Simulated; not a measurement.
# Equation of state of C

```cif
data_structure
_symmetry_space_group_name_H-M 'Pm-3m'
_symmetry_Int_Tables_number 221
_cell_length_a 1.7756
_cell_length_b 1.7756
_cell_length_c 1.7756
_cell_angle_alpha 90.000
_cell_angle_beta 90.000
_cell_angle_gamma 90.000
_cell_volume 5.60
loop_
_atom_site_label
_atom_site_type_symbol
_atom_site_symmetry_multiplicity
_atom_site_Wyckoff_symbol
_atom_site_fract_x
_atom_site_fract_y
_atom_site_fract_z
_atom_site_occupancy
C1 C 1 a 0.00000 0.00000 0.00000 1
```

The runs use the primitive cell with vectors (1.776, 0.000, 0.000), (0.000, 1.776, 0.000), (0.000, 0.000, 1.776) Å, to which the k mesh refers.

The structure is cubic, space group Pm-3m (No. 221). The conventional cell has a = 1.776 Å, b = 1.776 Å, c = 1.776 Å, α = 90.00°, β = 90.00°, γ = 90.00°. C (site symmetry m-3m) has 6 C at 1.78 Å as nearest neighbours.

The structure comes from a relaxation in the same program, started in the sc type, and has space group Pm-3m. Whether it is a known phase or the ground state wasn't checked.

Levels of theory: DFT, PBE, all-electron LAPW, scalar-relativistic; DFT, PBE, PAW with the program's default frozen-core files, scalar-relativistic.

For LAPW: a Γ-centred 15×15×15 k mesh, Fermi–Dirac smearing of 0.03 eV, basis error target 1 meV/atom, no spin polarisation. PAW takes a cutoff of 420 eV at this cell. The runs share mesh, smearing and spin set-up. Plane-wave (PAW) pressures include the program's estimate of the Pulay term.

The cell above is scaled evenly, with fractional coordinates and shape held.

```csv
V/V(cell),V (Å³/atom),"P, LAPW (GPa)","P, PAW (GPa)"
0.9600,5.374,13.20,13.34
0.9800,5.486,6.15,6.34
1.0000,5.598,-0.25,0.00
1.0200,5.710,-5.99,-5.76
1.0400,5.822,-11.45,-11.28
```

Task: What do Birch–Murnaghan fits to the pressures give?

Result: LAPW: V0 = 5.59 Å³/atom, B0 = 306 GPa, B0′ = 3.5; PAW: V0 = 5.60 Å³/atom, B0 = 305 GPa, B0′ = 3.2.

PAW's V0 lies 0.08 % from the all-electron value and its B0 -0.4 %. Symmetry fixes shape and coordinates here, so this is the relaxed modulus.

Timing: 10 timed runs behind this took 1 to 5.5 s of wall time each (median 2.5 s), on one thread of Intel Xeon Platinum 8488C (Sapphire Rapids). Launch command: `dft run input.yaml --threads 1 --pin off --max-ram 2048MiB --backend cpu --events-out ev --progress --plain --runs-dir out`. The hosts were shared, and the program was a development build.
